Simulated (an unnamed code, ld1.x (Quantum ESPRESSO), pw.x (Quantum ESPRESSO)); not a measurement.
**pw.x on bcc Si: one setting changed**

Potential: norm-conserving Troullier–Martins (Kleinman–Bylander form), ld1.x (Quantum ESPRESSO) 7.5, PBE; core [Ne], reference 3s2 3p2; waves: 3s (bound): rc 1.80 bohr; 3p (bound): rc 1.90 bohr; 3d channel at 0.2 Ry: rc 1.50 bohr; local part: the d channel; core correction: a·sin(br)/r model core inside 1.55 bohr.

The reference run (k-mesh 15³, cutoffs 50/200 Ry, Fermi–Dirac 0.01 Ry, mixing_beta 0.4, conv_thr 1e-9, no spin) gives -0.47 GPa at 14.593 Å³/atom, where all-electron LAPW gives 0.35 GPa. This run, with its own iteration cap, changes degauss to 0, a wrong or extreme entry chosen on purpose.

```
&control
  calculation='scf', prefix='x', pseudo_dir='./', outdir='./tmp', tstress=.true., disk_io='none'
/
&system
  ibrav=0, nat=1, ntyp=1, ecutwfc=50, ecutrho=200, nbnd=9,
  occupations='smearing', smearing='fd', degauss=0
/
&electrons
  conv_thr=1e-09, mixing_beta=0.4, electron_maxstep=70
/
ATOMIC_SPECIES
Si 1.0 Si.UPF
CELL_PARAMETERS angstrom
  -1.53943562 1.53943562 1.53943562
  1.53943562 -1.53943562 1.53943562
  1.53943562 1.53943562 -1.53943562
ATOMIC_POSITIONS crystal
Si 0.0000 0.0000 0.0000
K_POINTS automatic
15 15 15 0 0 0
```

```bash
pw.x < Si.scf.in > Si.scf.out
```

Problem. How does the run end?

Solution. It stops with "set_occupations: smearing requires a value for gaussian broadening (degauss)".

```
Error in routine  set_occupations (1):
      smearing requires a value for gaussian broadening (degauss)
```

Cost: one of the runs behind this needed 1.5 s of wall time on one thread of Arm Neoverse V1. The host was shared with other jobs.
